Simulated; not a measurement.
An input:

```yaml
crystal:
  lattice:
    - [14.0, 0.0, 0.0]
    - [0.0, 14.4, 0.0]
    - [0.0, 0.0, 14.8]
  atoms:
    - { symbol: Pb, position: [0.5, 0.5, 0.5], spin: 4.0 }
  symmetry: { detect: false, time_reversal: true }
hamiltonian:
  xc: r2scan
  pseudopotentials:
    kind: paw
    paw:
      Pb: "pseudopotentials/Pb.paw"
basis:
  ecutwfc: 500
  fft_grid_basis: typed
kpoints:
  mp_grid: { grid: [1, 1, 1], shift: [0, 0, 0] }
magnetization:
  spin_polarized: true
scf:
  occupations: { method: fermi_dirac, width: 0.01 }
```

Output

```
Engine: dft, aarch64-unknown-linux-gnu
Pseudopotentials: kind: paw
Pseudopotential: Pb, paw, valence charge 14, recommended cutoff 500 eV (meta_gga) 
Functional definition: r2SCAN
  parameter k0 = 0.174
  parameter k1 = 0.065
  parameter a1 = 4.9479
  exchange = r2scan_x(k0 = k0, k1 = k1, a1 = a1)
  correlation = r2scan_c
Crystal: 1 atoms, lattice volume = 2983.680 Å³
Basis set: ecut = 500 eV, 75747 PW (Γ), exchange–correlation on 432×432×432 points (64 copies of the dense FFT grid, shifted against one another)
Bands: 13, of which v1, the nominal top of the filled ones, is band 7 counted from 1 (6 counted from 0)
Symmetry: 1 space group operations
k-points: 1
Non-local potential: Pb, projectors of the file, l = 0: 2, l = 1: 2, l = 2: 2, l = 3: 2
PAW form: soft (Blöchl's): semilocal exchange-correlation on the pseudo side does not see the compensation charge
PAW frozen core: Pb, regenerated for the run's functional (the file was generated under x = pbe(κ = 0.804, μ = 0.2195149727645171), c = pbe(β = 0.06672455060314922))
PAW one-centre angular grid: Pb, 590 points (default); XC on 160 Gauss nodes
Initial density: superposition of atomic densities (neutral atoms: chi_scale 0, normalization atom)
Starting moments: Σ|m| = 4 μB on 1 of 1 site
Initial wavefunctions: pseudopotential atomic-orbital guess
Functional: x = r2scan, c = r2scan; τ floored in thin density (d = 2e-4 eV/Å³)
iter 1 solved again at ethr=2.19e-4 eV; its pass at ethr=3.10e-3 eV (dr2=3.06e-2 eV) is discarded
SCF iter   1: F=—  HF=-11915.720567 eV  |F-HF|=—  |Δ(HF+E_count)|=         —  Δρ=1.51e-2 (↑1.43e-2 ↓1.51e-2)  dr2=3.14e-2  dr2_τ=1.34e-1  dr2_m=5.92e0  M=2.000 μB ∫|m|=2.000 μB  β_m=0.30  ethr=2.19e-4  ⟨swp⟩=4.0  Hψ=234  notcnv=0
spin=Collinear: Resta preconditioning applied to the charge; magnetization (m = ρ↑ − ρ↓) channel mixes plain (no charge-response kernel on spin).
SCF iter   2: F=—  HF=-11916.656312 eV  |F-HF|=—  |Δ(HF+E_count)|=   9.36e-1  Δρ=1.06e-2 (↑1.03e-2 ↓1.06e-2)  dr2=5.57e-3  dr2_τ=1.41e-2  dr2_m=2.99e0  M=2.000 μB ∫|m|=2.000 μB  β_m=0.30  ethr=2.19e-4  ⟨swp⟩=4.5  Hψ=77  notcnv=0  κ⁻¹=1.0e0(r=1)
spin-set hold released at iteration 2 (site moments show no strong build): the magnetisation degrees of freedom join the quasi-Newton model from the next iteration; the mixer history was kept
SCF iter   3: F=—  HF=-11917.237611 eV  |F-HF|=—  |Δ(HF+E_count)|=   5.81e-1  Δρ=7.44e-3 (↑7.43e-3 ↓7.44e-3)  dr2=6.69e-4  dr2_τ=7.24e-3  dr2_m=1.51e0  M=2.000 μB ∫|m|=2.000 μB  β_m=1.20  ethr=3.98e-5  ⟨swp⟩=7.0  Hψ=90  notcnv=0  κ⁻¹=4.2e-2(r=2)
SCF iter   4: F=—  HF=-11917.916952 eV  |F-HF|=—  |Δ(HF+E_count)|=   6.79e-1  Δρ=1.73e-3 (↑1.73e-3 ↓2.94e-4)  dr2=2.05e-1  dr2_τ=9.57e-4  dr2_m=1.90e-2  M=2.000 μB ∫|m|=2.019 μB  β_m=1.20  ethr=4.78e-6  ⟨swp⟩=8.0  Hψ=136  notcnv=0  defer=3  κ⁻¹=6.6e-3(r=3)
...
SCF iter  21: F=—  HF=-11918.034068 eV  |F-HF|=—  |Δ(HF+E_count)|=   6.70e-4  Δρ=1.66e-4 (↑1.66e-4 ↓7.83e-5)  dr2=2.24e-3  dr2_τ=1.21e-5  dr2_m=2.29e-4  M=2.000 μB ∫|m|=2.016 μB  β_m=1.20  ethr=6.14e-8  ⟨swp⟩=6.0  Hψ=94  notcnv=0  defer=5
Mixer restart at iter 21: flushing history
SCF iter  22: F=—  HF=-11918.034679 eV  |F-HF|=—  |Δ(HF+E_count)|=   6.11e-4  Δρ=6.83e-5 (↑6.83e-5 ↓6.29e-5)  dr2=1.06e-3  dr2_τ=2.08e-6  dr2_m=1.46e-5  M=2.000 μB ∫|m|=2.016 μB  β_m=1.20  ethr=6.14e-8  ⟨swp⟩=6.5  Hψ=108  notcnv=0  defer=5  κ⁻¹=1.0e0(r=1)
SCF iter  23: F=-11918.036306 eV  HF=-11918.035323 eV  |F-HF|=9.83e-4  |Δ(HF+E_count)|=   6.44e-4  Δρ=6.77e-5 (↑6.77e-5 ↓4.11e-5)  dr2=7.37e-4  dr2_τ=1.30e-6  dr2_m=1.16e-5  M=2.000 μB ∫|m|=2.016 μB  β_m=1.20  ethr=6.14e-8  ⟨swp⟩=5.5  Hψ=84  notcnv=0  defer=4  κ⁻¹=1.9e-1(r=2)
SCF iter  24: F=-11918.036376 eV  HF=-11918.035618 eV  |F-HF|=7.58e-4  |Δ(HF+E_count)|=   2.95e-4  Δρ=6.97e-5 (↑6.97e-5 ↓3.79e-5)  dr2=7.59e-4  dr2_τ=1.16e-6  dr2_m=7.97e-6  M=2.000 μB ∫|m|=2.016 μB  β_m=1.20  ethr=6.14e-8  ⟨swp⟩=5.0  Hψ=74  notcnv=0  defer=4  κ⁻¹=4.3e-1(r=2)
SCF iter  25: F=-11918.035956 eV  HF=-11918.033496 eV  |F-HF|=2.46e-3  |Δ(HF+E_count)|=   2.12e-3  Δρ=8.77e-5 (↑8.77e-5 ↓8.31e-5)  dr2=7.91e-4  dr2_τ=1.37e-5  dr2_m=1.16e-4  M=2.000 μB ∫|m|=2.015 μB  β_m=1.20  ethr=6.14e-8  ⟨swp⟩=9.0  Hψ=108  notcnv=0  defer=4
Mixer restart at iter 25: flushing history
SCF iter  26: F=-11918.036417 eV  HF=-11918.035752 eV  |F-HF|=6.66e-4  |Δ(HF+E_count)|=   2.26e-3  Δρ=7.49e-5 (↑7.49e-5 ↓4.00e-5)  dr2=8.23e-4  dr2_τ=1.37e-6  dr2_m=1.17e-5  M=2.000 μB ∫|m|=2.016 μB  β_m=1.20  ethr=6.14e-8  ⟨swp⟩=8.5  Hψ=118  notcnv=0  defer=3  κ⁻¹=1.0e0(r=1)
SCF iter  27: F=-11918.036419 eV  HF=-11918.035733 eV  |F-HF|=6.85e-4  |Δ(HF+E_count)|=   1.82e-5  Δρ=8.11e-5 (↑8.11e-5 ↓4.01e-5)  dr2=9.47e-4  dr2_τ=1.34e-6  dr2_m=1.25e-5  M=2.000 μB ∫|m|=2.016 μB  β_m=1.20  ethr=6.14e-8  ⟨swp⟩=4.5  Hψ=72  notcnv=0  defer=3  κ⁻¹=1.0e0(r=1)
SCF iter  28: F=-11918.036105 eV  HF=-11918.034390 eV  |F-HF|=1.71e-3  |Δ(HF+E_count)|=   1.34e-3  Δρ=1.19e-4 (↑1.19e-4 ↓7.84e-5)  dr2=1.45e-3  dr2_τ=7.72e-6  dr2_m=1.28e-4  M=2.000 μB ∫|m|=2.016 μB  β_m=1.20  ethr=6.14e-8  ⟨swp⟩=6.5  Hψ=94  notcnv=0  defer=3  κ⁻¹=6.9e-1(r=2)
SCF iter  29: F=-11918.036225 eV  HF=-11918.034264 eV  |F-HF|=1.96e-3  |Δ(HF+E_count)|=   1.26e-4  Δρ=1.24e-4 (↑1.24e-4 ↓7.08e-5)  dr2=2.20e-3  dr2_τ=4.90e-6  dr2_m=4.50e-5  M=2.000 μB ∫|m|=2.015 μB  β_m=1.20  ethr=6.14e-8  ⟨swp⟩=7.5  Hψ=102  notcnv=0  defer=3  κ⁻¹=2.1e-1(r=3)
SCF iter  30: F=-11918.035855 eV  HF=-11918.033907 eV  |F-HF|=1.95e-3  |Δ(HF+E_count)|=   3.57e-4  Δρ=1.78e-4 (↑1.78e-4 ↓8.88e-5)  dr2=4.31e-3  dr2_τ=7.64e-6  dr2_m=9.52e-5  M=2.000 μB ∫|m|=2.016 μB  β_m=1.20  ethr=6.14e-8  ⟨swp⟩=9.0  Hψ=117  notcnv=0  defer=3  κ⁻¹=6.8e-1(r=3)
SCF iter  31: F=-11918.034218 eV  HF=-11918.026015 eV  |F-HF|=8.20e-3  |Δ(HF+E_count)|=   7.89e-3  Δρ=3.75e-4 (↑3.75e-4 ↓1.48e-4)  dr2=1.15e-2  dr2_τ=5.67e-5  dr2_m=1.02e-3  M=2.000 μB ∫|m|=2.016 μB  β_m=1.20  ethr=6.14e-8  ⟨swp⟩=8.5  Hψ=119  notcnv=0  defer=3
Mixer restart at iter 31: flushing history
SCF iter  32: F=-11918.034839 eV  HF=-11918.028459 eV  |F-HF|=6.38e-3  |Δ(HF+E_count)|=   2.44e-3  Δρ=2.80e-4 (↑2.80e-4 ↓1.59e-4)  dr2=1.20e-2  dr2_τ=1.60e-5  dr2_m=1.56e-4  M=2.000 μB ∫|m|=2.016 μB  ethr=6.14e-8  ⟨swp⟩=9.5  Hψ=116  notcnv=0  defer=3
Mixer restart at iter 32: flushing history
iter 33 has the input of iteration 24 again, and its energy change is against the last iteration that had it
SCF iter  33: F=-11918.036377 eV  HF=-11918.035618 eV  |F-HF|=7.59e-4  |Δ(HF+E_count)|=  2.02e-10  Δρ=6.97e-5 (↑6.97e-5 ↓3.79e-5)  dr2=7.58e-4  dr2_τ=1.16e-6  dr2_m=7.95e-6  M=2.000 μB ∫|m|=2.016 μB  ethr=6.14e-8  ⟨swp⟩=1.0  Hψ=261  notcnv=0
Mixer restart at iter 33: flushing history
iteration 33: the SCF's residuals had fallen too slowly under its mixing. It goes on by minimising its free energy, and can end on another state than longer mixing would; under `scf.algorithm: density_mixing` no SCF does so, but by `scf.convergence.dm_fallback`
SCF iter  34: F=—  HF=-11918.036557 eV  |F-HF|=—  |Δ(HF+E_count)|=   9.39e-4  Δρ=1.18e-5 (↑1.18e-5 ↓8.43e-6)  dr2=7.86e-6  dr2_τ=2.20e-7  dr2_m=5.39e-7  M=2.000 μB ∫|m|=2.016 μB  ethr=6.14e-8  ⟨swp⟩=10.0  Hψ=309  notcnv=0
SCF iter  35: F=—  HF=-11918.036597 eV  |F-HF|=—  |Δ(HF+E_count)|=   3.98e-5  Δρ=3.42e-6 (↑3.04e-6 ↓3.42e-6)  dr2=8.92e-7  dr2_τ=4.35e-9  dr2_m=5.39e-8  M=2.000 μB ∫|m|=2.016 μB  ethr=5.62e-8  ⟨swp⟩=8.0  Hψ=164  notcnv=0
```

The calculation hadn't finished when its time ran out.

Cost: the run behind this was stopped at its time limit after 21 min of wall time on 2 threads (processor not recorded). The program was a development build.
